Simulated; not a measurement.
## MgSe: levels along high-symmetry lines

```yaml
crystal:
  lattice:
    - [5.18787, 0.00000, 0.00000]
    - [0.00000, 5.18787, 0.00000]
    - [0.00000, 0.00000, 5.09646]
  atoms:
    - { symbol: Mg, position: [0.00000, 0.50000, 0.99937] }
    - { symbol: Mg, position: [0.50000, 0.00000, 0.00063] }
    - { symbol: Se, position: [0.00000, 0.00000, 0.00000] }
    - { symbol: Se, position: [0.50000, 0.50000, 0.00000] }
```

Atoms are numbered in the order listed.

The structure comes from a relaxation in the same program, started in the PbO type, and has space group P4/nmm. Whether it is a known phase or the ground state wasn't checked.

Level of theory: DFT, r2SCAN, all-electron LAPW, scalar-relativistic.

Settings: a Γ-centred 8×8×6 k mesh, Fermi–Dirac smearing of 0.03 eV, basis error target 1 meV/atom, no spin polarisation.

Points in fractions of the reciprocal vectors of this cell: Γ (0, 0, 0), X (0, 0.5, 0), M (0.5, 0.5, 0), Z (0, 0, 0.5), R (0, 0.5, 0.5), A (0.5, 0.5, 0.5). The path joins them by straight lines in the order Γ–X–M–Γ–Z–R–A–Z–X; legs that retrace an earlier one aren't tabulated. Energies are in eV from the top of the valence band.

**Question.** Is there a gap, and where are the band edges?

**Answer.** 1.99 eV, direct at Γ.

**Question.** List the levels between -20 and 5.5 eV at the symmetry points.

**Answer.** 
Γ: -12.69, -11.46, -3.50 (×2), -1.65, -0.69 (×2), 0.00, 1.99, 2.09
X: -12.09 (×2), -2.85 (×2), -2.43 (×2), -0.88 (×2), 4.16 (×2)
M: -12.00 (×2), -4.55 (×2), -0.75 (×2), -0.21 (×2), 4.89 (×2)
Z: -12.67, -11.44, -3.45 (×2), -2.36, -0.66 (×2), -0.33, 2.39, 3.55
R: -12.07 (×2), -2.76 (×2), -2.38 (×2), -1.44 (×2), 4.49 (×2)
A: -11.98 (×2), -4.47 (×2), -1.21 (×2), -0.19 (×2), 3.00 (×2)

Kohn–Sham gaps of semilocal functionals usually fall short of measured ones.

The run behind this (4 atoms in its input) took 1.8 min of wall time on one thread of Arm Neoverse V1, with a peak memory of 0.67 GiB. Command: `dft run input.yaml --threads 1 --pin off --max-ram 3072MiB --backend cpu --events-out ev --progress --plain --runs-dir out`. The host was shared, so the time is rough. The program was a development build.
